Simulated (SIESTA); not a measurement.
The system is TiBr2.

```
Ti Br
1.0
     0.00000    3.37943    3.37943
     3.37943    0.00000    3.37943
     3.37943    3.37943    0.00000
Ti Br
1 2
Direct
  0.00000 0.00000 0.00000
  0.25000 0.25000 0.25000
  0.75000 0.75000 0.75000
```

The cell comes from a database or a generator and needn't be the stable form of this composition.

Program: SIESTA 5.4.2. Alike in all runs: task single point; cell as given; k mesh 6 × 6 × 6; smearing fermi-dirac 0.05 eV; grid cutoff 800 Ry; energy shift 0.002 Ry. Hardware: 1 thread of AMD EPYC 7B13 (Zen 3), with other jobs on the host.

Question: Order these runs on this cell by their wall time, lowest first.
A. level PBEsol+U; potentials or basis PseudoDojo 0.4 standard (PBEsol files), SZP (energy shift 0.002 Ry); spin collinear, random start; U Ti d U = 4.5 eV; fixed moment (μB) 0.0; hubbard projector method 1
B. level LDA; potentials or basis PseudoDojo 0.4 standard (LDA files), DZ (energy shift 0.002 Ry); spin collinear, ferromagnetic start
C. level PBE+U; potentials or basis PseudoDojo 0.4 standard (PBE files), DZP (energy shift 0.002 Ry); spin collinear, zero start; U Ti d U = 4 eV; fixed moment (μB) 2.0; hubbard projector method 1

Answer: B (33 s), A (110 s), C (230 s).

Caveats: the total moment is fixed, so each spin has its own Fermi level (some runs); the moment is held away from its start (some runs); the basis has no polarisation orbitals (some runs).
